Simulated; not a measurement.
## Settings compared: Be₂Ag

Input:

```yaml
crystal:
  lattice:
    - [0.0194278, 3.20556222, 3.31332376]
    - [3.13579229, 0.06002358, 3.272729]
    - [3.21865708, 3.24783225, -0.02284222]
  atoms:
    - { symbol: Ag, position: [0.06121, 0.928878, 0.020801] }
    - { symbol: Ag, position: [0.22866, 0.226607, 0.275723] }
    - { symbol: Be, position: [0.60053, 0.680999, 0.589787] }
    - { symbol: Be, position: [0.165086, 0.596489, 0.61543] }
    - { symbol: Be, position: [0.681989, 0.591155, 0.084881] }
    - { symbol: Be, position: [0.587687, 0.173959, 0.527829] }
kpoints:
  mp_grid: { grid: [5, 5, 5], shift: [0.0, 0.0, 0.0] }
magnetization:
  spin_polarized: false
scf:
  occupations: { method: fermi_dirac, width: 0.0274 }
hamiltonian:
  pseudopotentials: { kind: paw }
  xc: r2scan
basis:
  ecutwfc: 500
output:
  forces: true
  stress: true
  eigenvalues: true
```

The command:

```bash
dft run input.yaml --threads 1 --pin off --max-ram 2560MiB --backend cpu --events-out ev --progress --plain --runs-dir out
```

Origin of the cell: a known structure type with other elements, at an estimated volume, so it need not be a known compound.

Output of this run (shortened):

```
Pseudopotentials: kind: paw
Pseudopotential: Ag, paw, valence charge 19, recommended cutoff 500 eV (meta_gga), Ag.paw
Pseudopotential: Be, paw, valence charge 2, recommended cutoff 500 eV (meta_gga), Be.paw
Functional definition: r2SCAN
  exchange = r2scan_x(k0 = k0, k1 = k1, a1 = a1)
  correlation = r2scan_c
Crystal: 6 atoms, lattice volume = 66.894 Å³
Basis set: ecut = 500 eV, 1705 PW (Γ), exchange–correlation on 144×144×144 points (64 copies of the dense FFT grid, shifted against one another)
Bands: 29, of which v1, the nominal top of the filled ones, is band 23 counted from 1 (22 counted from 0)
Symmetry: 1 space group operations
Space group: P1 (ITA 1), of the structure as read, at distance tolerance 4.1e-5 Å
[… 7 lines left out …]
Initial density: superposition of atomic densities (neutral atoms: chi_scale 0, normalization atom), corrected by the library's trained network
Functional: x = r2scan, c = r2scan; τ floored in thin density (d = 2e-4 eV/Å³)
SCF iter   1: F=—  HF=-15579.618243 eV  Δρ=8.28e-3  dr2=6.73e-2  dr2_τ=9.17e-2  defer=3
SCF iter   2: F=—  HF=-15579.649238 eV  Δρ=4.40e-3  dr2=1.56e-2  dr2_τ=8.02e-4  defer=77
SCF iter   3: F=—  HF=-15579.647183 eV  Δρ=1.64e-3  dr2=2.67e-3  dr2_τ=8.60e-5  defer=77
SCF iter   4: F=—  HF=-15579.646711 eV  Δρ=3.43e-4  dr2=7.36e-5  dr2_τ=5.91e-6  defer=77
SCF iter   5: F=—  HF=-15579.646719 eV  Δρ=8.93e-5  dr2=6.89e-6  dr2_τ=2.84e-7  defer=77
SCF iter   6: F=—  HF=-15579.646720 eV  Δρ=4.89e-5  dr2=1.78e-6  dr2_τ=9.57e-8  defer=77
SCF iter   7: F=—  HF=-15579.646721 eV  Δρ=1.54e-5  dr2=2.45e-7  dr2_τ=3.92e-9  defer=77
SCF iter   8: F=-15579.646721 eV  HF=-15579.646721 eV  Δρ=4.88e-6  dr2=2.28e-8  dr2_τ=7.60e-10
SCF 1 converged in 8 iterations: F = -15579.646721 eV  dr2 = 2.28e-8
SCF converged after 8 iterations
Free energy (F): -15579.646721 eV
Harris-Foulkes:  -15579.646721 eV  (|F-HF|=1.60e-8)
Internal energy: -15579.643812 eV  (E = F + TS)
E sigma→0 (E₀):  -15579.645266 eV
Entropy (-TS):   -0.002909 eV (-0.485 meV/atom)
Fermi energy:    12.908023 eV
--- Per-component energies (eV) ---
  E_band       = -652.797870
  E_kinetic    = 1133.799216
  E_local      = -6228.949542  (includes V_loc(G=0)·N_el)
  E_nonlocal   = 174.812199
  E_hartree    = 2846.855589
  E_xc         = -433.326874
  E_vxc        = -617.745983  (∫ρ·V_xc dr)
  E_paw        = -8083.029582  (= ΣΔE_a)
  E_vpaw       = -850.856626  (= ΣTr[D̂ρ^β])
  E_aug_tail   = 0.000121  (compensation charges beyond the density's cutoff)
  E_vtau       = 42.430883  (kinetic-family band-sum trace: ∫τ·v_τ [+ j·A + Jᵃ·Aᵃ] dr)
  E_ewald      = -4988.738208
  E_core_change = -1.066730  (= ΣΔE_core)
  E_smearing   = -0.002909  (= −TS)
  Σ components = -15579.646721   (vs F -15579.646721, Δ=0.00e0)
--- Forces (eV/Å), atoms counted from 1 ---
  atom   1  Ag     0.701886    -1.446896     0.470238
  atom   2  Ag    -0.566450    -0.223627     0.035457
  atom   3  Be    -1.413902     0.757582    -0.405158
  atom   4  Be     1.332309    -1.447213    -0.190653
  atom   5  Be     0.741375    -0.565955     0.318984
  atom   6  Be    -0.795222     2.926046    -0.228877
  max |Σ_I F_I| component: 6.32e-5 eV/Å
--- Stress (GPa, compression-positive) ---
        7.155695      -4.860317       4.148631
       -4.860318       7.718076      -2.894147
        4.148631      -2.894148       0.530493
  P = ⅓ Tr σ = 5.1348 GPa (51.348 kbar)
```

The same input was run again with these changes:

1. `magnetization` { spin_polarized: false } → { spin_polarized: true } (starts: flip); `hamiltonian.xc` r2scan → pbesol; `basis.ecutrho_ratio` default → 12; typed moments: none
2. `scf.occupations.width` 0.0274 → default; `scf.occupations.method` fermi_dirac → tetrahedron; `accuracy` default → high
3. `scf.mixing.preconditioner` default → none
4. `magnetization` { spin_polarized: false } → default; `crystal.atoms[0].spin` default → 2.0; `scf.max_iter` default → 80; typed moments: Ag1 2

```csv
run,end,SCF iterations,P (GPa),max force component (eV/Å),moment (μB),ΔE(σ→0) (meV/atom)
base,converged,8,5.13,2.926,–,0
1,converged,13,2.51,2.817,0.00,–
2,converged,11,5.09,2.920,–,-1.12
3,converged,8,5.13,2.926,–,0.00
4,input refused,0,–,–,–,–
```

Energies are compared only where functional, datasets, charge and starting cell are the same.

Caveats of the base run: the k mesh is coarse if the cell is a metal.

Run 1: spin is on but no moment was typed.
Run 2: forces and stress under tetrahedra may miss the slope of the energy.

Time of the base run: 30 s on 1 thread of Intel(R) Xeon(R) Platinum 8488C (Sapphire Rapids) (shared host), peak memory 0.58 GiB, from the program's own first density.
